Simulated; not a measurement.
**ZrS2: a single-point run**

Aim: a sound single-point run of ZrS2. The structure is shown as the input types it. The cell is built on a prototype (fluorite) and needn't be the phase found in nature.

Computed with an electronic-structure code (density functional or hybrid calculation with the settings of its input, plane waves (as first typed), unless a step's input says otherwise).

4 further runs of the same task are left out: 2 for a known fault of the program, 2 that didn't finish.

**1. The system as given**

Symmetry: Fm-3m, No. 225, cubic system. Conventional cell: a = 6.257 Å, b = 6.257 Å, c = 6.257 Å, α = 90.00°, β = 90.00°, γ = 90.00°. Zr (site symmetry m-3m) has 8 S at 2.71 Å as nearest neighbours. Around S (site symmetry -43m) lie 4 Zr at 2.71 Å.

Structure file:

```
CELL_PARAMETERS angstrom
0.00000 3.12836 3.12836
3.12836 0.00000 3.12836
3.12836 3.12836 0.00000
ATOMIC_POSITIONS crystal
Zr 0.00000 0.00000 0.00000
S 0.25000 0.25000 0.25000
S 0.75000 0.75000 0.75000
```

**2. The calculation**

Input file input.yaml:

```yaml
crystal:
  lattice:
    - [0.0, 3.1283643895, 3.1283643895]
    - [3.1283643895, 0.0, 3.1283643895]
    - [3.1283643895, 3.1283643895, 0.0]
  atoms:
    - { symbol: Zr, position: [0.0, 0.0, 0.0] }
    - { symbol: S, position: [0.25, 0.25, 0.25] }
    - { symbol: S, position: [0.75, 0.75, 0.75] }
kpoints:
  mp_grid: { grid: [6, 6, 6] }
hamiltonian:
  xc: r2scan
scf:
  occupations: { method: fermi_dirac, width: 0.02 }
  n_extra_bands: 4
  max_iter: 100
output:
  forces: true
  stress: true
  eigenvalues: true
basis:
  ecutwfc: 160
```

Run with:

```console
dft run input.yaml --threads 4 --pin off --max-ram 3686MiB --backend cpu --events-out ev --progress --plain --runs-dir out
```

Q: Will this input give a usable result? If not, why, and what should change?

This run ends as converged, with warnings (cutoff below recommended). Its log warns: «basis.ecutwfc = 160 eV is below the records' recommended 500 eV ...»

In the input, basis.ecutwfc is 160. The basis cutoff is far too low: the plane waves can't represent the orbitals near the cores. The potentials' recommended cutoff is 500 eV.

To check: delete basis.ecutwfc (the default then holds).

Of two timed runs behind this (inputs of 3 atoms), the shorter needed 0.56 s of wall time and the longer 1.4 s, on 4 threads (processor not recorded). Among them: r2SCAN single point, 1.4 s. The program was a development build.
